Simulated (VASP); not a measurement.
# RbBr: G0W0 on LDA

RbBr, Pm-3m (no. 221), 2 atoms in the cell. LDA, GW; PAW potentials Rb_sv_GW, Br_GW (LDA set).

GW scheme: G0W0; Iterations: 1; Orbital cutoff (eV): 250; Response cutoff (eV): 200; Empty bands, in units of the plane waves under the response cutoff: 1; Frequency points: 32.

## Input

INCAR.step1:
```
PREC = Accurate
ENCUT = 250
ISMEAR = 0
SIGMA = 0.05
LASPH = T
LREAL = F
GGA = CA
ALGO = Normal
EDIFF = 1E-8
NELM = 150
LWAVE = T
LCHARG = F
KPAR = 4
```

INCAR.step2, as INCAR.step1 but for:
```
- ALGO = Normal
- NELM = 150
+ ALGO = Exact
+ NELM = 1
+ ISTART = 1
+ NBANDS = 456
+ LOPTICS = T
```

INCAR.step3:
```
PREC = Accurate
ENCUT = 250
ISMEAR = 0
SIGMA = 0.05
LASPH = T
LREAL = F
GGA = CA
ALGO = EVGW0
NBANDS = 456
NBANDSGW = 12
ENCUTGW = 200
NOMEGA = 32
PRECFOCK = Low
ISTART = 1
LWAVE = F
LCHARG = F
NELMGW = 1
KPAR = 4
```

KPOINTS:
```
Automatic mesh
0
Gamma
  4 4 4
  0 0 0
```

POSCAR:
```
RbBr
1.0
    4.1260773000      0.0000000000      0.0000000000
    0.0000000000      4.1260773000      0.0000000000
    0.0000000000      0.0000000000      4.1260773000
Rb Br
1 1
Direct
    0.0000000000      0.0000000000      0.0000000000
    0.5000000000      0.5000000000      0.5000000000
```

Commands (each step's output is kept before the next begins):
```
cat potpaw_LDA.64/Rb_sv_GW/POTCAR potpaw_LDA.64/Br_GW/POTCAR > POTCAR
cp INCAR.step1 INCAR
mpirun -np 4 vasp_std > vasp.out
cp INCAR.step2 INCAR
mpirun -np 4 vasp_std > vasp.out
cp INCAR.step3 INCAR
mpirun -np 4 vasp_std > vasp.out
```

## Result

- Quasiparticle gap on the mesh (eV): 6.36
- Gap of the starting point on the mesh (eV): 3.68
- Quasiparticle gap at the zone centre (eV): 6.52
- Starting gap at the zone centre (eV): 3.84
- Correction of the gap between the band edges on the mesh (eV): 2.68
- Shift of the valence top (eV): -1.66
- Shift of the conduction bottom (eV): 1.02
- Z of the valence top at the zone centre: 0.79

Levels near the gap:

| k point | band | start (eV) | quasiparticle (eV) |
|---|---|---|---|
| 0 0 0 | 5 | -9.15 | -11.75 |
| 0 0 0 | 6 | -0.31 | -1.98 |
| 0 0 0 | 7 | -0.31 | -1.98 |
| 0 0 0 | 8 | -0.31 | -1.98 |
| 0 0 0 | 9 | 3.53 | 4.55 |
| 0 0 0 | 10 | 5.15 | 6.22 |
| 0 0 0 | 11 | 5.15 | 6.22 |
| 0 0 0 | 12 | 9.65 | 11.20 |
| 0.5 0.5 0 | 5 | -9.06 | -11.68 |
| 0.5 0.5 0 | 6 | -1.23 | -2.96 |
| 0.5 0.5 0 | 7 | -1.23 | -2.96 |
| 0.5 0.5 0 | 8 | -0.15 | -1.82 |
| 0.5 0.5 0 | 9 | 4.84 | 5.89 |
| 0.5 0.5 0 | 10 | 5.79 | 6.95 |
| 0.5 0.5 0 | 11 | 7.62 | 8.93 |
| 0.5 0.5 0 | 12 | 7.62 | 8.93 |

Limits: this is another structure than the stable one of the compound.

VASP 6.6.1 took 88 s on 4 cores (Intel Xeon 6975P-C (Granite Rapids)), a shared host.
